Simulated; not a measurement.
**Equation of state of zinc, hcp**

Method: DFT, PBE, plane waves (420 eV) with PAW, scalar-relativistic.

The cell is scaled uniformly from the relaxed one, with fractional coordinates and shape fixed. Energies are extrapolated to zero smearing, pressures are those at the given smearing. Magnetic state: spin not included.

```csv
V (Å³/atom),E − E₀ (meV/atom),P (GPa)
13.336,67.3,13.47
13.942,27.5,7.87
14.548,6.4,3.50
15.154,0.0,0.10
15.760,5.0,-2.53
16.367,18.9,-4.54
16.973,39.4,-6.06
```

Q: Fit a third-order Birch-Murnaghan equation.

A: V₀ = 15.17 Å³/atom, B₀ = 74 GPa, B₀′ = 5.3.

Cost: 7 timed runs behind this (PBE equation of state; inputs of 2 atoms) took 7.2 to 13 s of wall time each (median 11 s), on one thread (processor not recorded). The program was a development build.
